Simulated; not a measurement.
Theory: DFT PBE, scalar-relativistic, plane waves, PAW. Settings: cutoff 420 eV, Γ-centred meshes spaced at most about 0.3 Å⁻¹, and about 0.25 Å⁻¹ or finer for metals (2π included), Gaussian smearing. No spin polarisation.

These are static total energies at zero pressure.

Two relaxed structures of TaAl₅B:

1.

```cif
data_structure
_symmetry_space_group_name_H-M 'P4/mmm'
_symmetry_Int_Tables_number 123
_cell_length_a 3.1966
_cell_length_b 3.1966
_cell_length_c 10.7289
_cell_angle_alpha 90.000
_cell_angle_beta 90.000
_cell_angle_gamma 90.000
_cell_volume 109.63
loop_
_atom_site_label
_atom_site_type_symbol
_atom_site_symmetry_multiplicity
_atom_site_Wyckoff_symbol
_atom_site_fract_x
_atom_site_fract_y
_atom_site_fract_z
_atom_site_occupancy
Ta1 Ta 1 a 0.00000 0.00000 0.00000 1
Al1 Al 2 h 0.50000 0.50000 0.80483 1
Al2 Al 2 g 0.00000 0.00000 0.65747 1
Al3 Al 1 d 0.50000 0.50000 0.50000 1
B1 B 1 c 0.50000 0.50000 0.00000 1
```

2.

```cif
data_structure
_symmetry_space_group_name_H-M 'Cmcm'
_symmetry_Int_Tables_number 63
_cell_length_a 3.6409
_cell_length_b 37.1962
_cell_length_c 3.0526
_cell_angle_alpha 90.000
_cell_angle_beta 90.000
_cell_angle_gamma 90.000
_cell_volume 413.41
loop_
_atom_site_label
_atom_site_type_symbol
_atom_site_symmetry_multiplicity
_atom_site_Wyckoff_symbol
_atom_site_fract_x
_atom_site_fract_y
_atom_site_fract_z
_atom_site_occupancy
Ta1 Ta 4 c 0.50000 0.03399 0.75000 1
Al1 Al 4 c 0.00000 0.23003 0.25000 1
Al2 Al 4 c 0.00000 0.30860 0.25000 1
Al3 Al 4 c 0.00000 0.07525 0.25000 1
Al4 Al 4 c 0.00000 0.38714 0.25000 1
Al5 Al 4 c 0.50000 0.34858 0.75000 1
B1 B 4 c 0.00000 0.01191 0.25000 1
```

**Question.** Which is lower in energy, and by how much?

**Answer.** Cell 2 is lower, by 159 meV/atom. Cell 1 has space group P4/mmm (No. 123), 15.7 Å³/atom and no gap on its mesh; cell 2 has space group Cmcm (No. 63), 14.8 Å³/atom and no gap. Counting Al or Ta atoms around B (for each partner element, those within 1.25 times its shortest distance or 1.15 times the sum of covalent radii, where it is the nearest in units of that sum or under 1.3; a plus sign parts groups by distance over the sum of covalent radii), cell 1 has B 4+2 and cell 2 has B 6+1. Cell 2 holds B–B chains (shortest 1.76 Å); in cell 1 the shortest B–B distance is 3.20 Å. The denser one is the lower, and pressure would at first widen the difference. In cell 1, around Ta lie 4 B at 2.26 Å, 8 Al at 3.08 Å and 4 Ta at 3.20 Å; around Al on a site of symmetry 4mm lie 1 B at 2.09 Å, 4 Al at 2.76 Å, 4 Ta at 3.08 Å and 5 Al at 3.20–3.27 Å; around B lie 2 Al at 2.09 Å and 4 Ta at 2.26 Å; 2 more sites not described. In cell 2, Ta has 6 B at 2.50–2.51 Å, 5 Al at 2.83–2.93 Å, 4 Ta at 2.95–3.05 Å and 2 Ta at 3.64 Å; Al on its first site has 12 Al at 2.78–3.05 Å; around B lie 2 B at 1.76 Å, 1 Al at 2.36 Å and 6 Ta at 2.50–2.51 Å; 4 more sites not described. Both come from invented guesses. The lowest form computed isn't among them: it has space group P-3m1 (No. 164), 15.5 Å³/atom and lies 26 meV/atom below the best shown.

These runs have no spin–orbit coupling, which can matter for Ta. Cells relaxed within their symmetry can be saddle points. Some candidate types were left out of the draw beforehand, so a known form may be missing.
